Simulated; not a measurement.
The calculation used DFT PBE, scalar-relativistic, plane waves, PAW. All cells share a 420 eV cutoff and Γ-centred k meshes spaced about 0.3 Å⁻¹ or finer (0.25 for metals, 2π included). No spin polarisation.

These are static total energies at zero pressure.

Compare these two cells of Rb3NbS3, each relaxed at this level.

A. Space group P-62m (No. 189), hexagonal, a = 8.357 Å, c = 3.414 Å. Rb is surrounded by 2 S at 3.34 Å, 2 Rb at 3.41 Å, 4 S at 3.54 Å and 1 Nb at 3.58 Å; Nb has 6 S at 2.56 Å, 2 Nb at 3.41 Å and 3 Rb at 3.58 Å; around S lie 2 Nb at 2.56 Å, 4 S at 3.30–3.41 Å, 2 Rb at 3.34 Å and 4 Rb at 3.54 Å.

B. Space group P-62m (No. 189), hexagonal, a = 11.530 Å, c = 6.332 Å. Rb has 2 S at 3.19 Å and 2 Nb at 4.13 Å; Nb is surrounded by 3 S at 2.28 Å and 6 Rb at 4.13 Å; S has 1 Nb at 2.28 Å and 2 Rb at 3.19 Å.

Question: Which form is favoured at zero pressure, and by what margin per atom?

Answer: A is lower, by 144 meV/atom. A has space group P-62m (No. 189), 29.5 Å³/atom and no gap on its mesh; B has space group P-62m (No. 189), 104.1 Å³/atom and a gap of 0.97 eV. Counting S atoms around Nb and Rb (those within 1.25 times the shortest such distance or 1.15 times the sum of covalent radii), A has Rb 6, Nb 6 and B has Rb 2, Nb 3. Both come from trial cells of a structure search, whose lowest cell (R3m, 35.4 Å³/atom) lies 48 meV/atom below the lower of the two.

No dispersion correction is applied, so the spacing and binding between layers, chains or molecules are poorly described (P-62m at 104.1 Å³/atom), and this can change margins and order among such cells. Kohn–Sham gaps at this level usually fall short of measured ones. A magnetic state wasn't ruled out in cells without spin, among them P-62m at 29.5 Å³/atom. With atoms moved at random, A came back. B had no clear such test and can be a saddle point. Some candidate types were left out of the draw beforehand, so a known form may be missing.

Time and hardware: 3 of the runs behind this (PBE cell relaxation; inputs of 7 atoms) took 55 s to 3.1 min of wall time each, on one thread of AMD EPYC 7R43 (Zen 3). Launch command: `dft run input.yaml --threads 1 --pin off --max-ram 2560MiB --backend cpu --events-out ev --progress --plain --runs-dir out`. The hosts were shared, and the program was a development build.
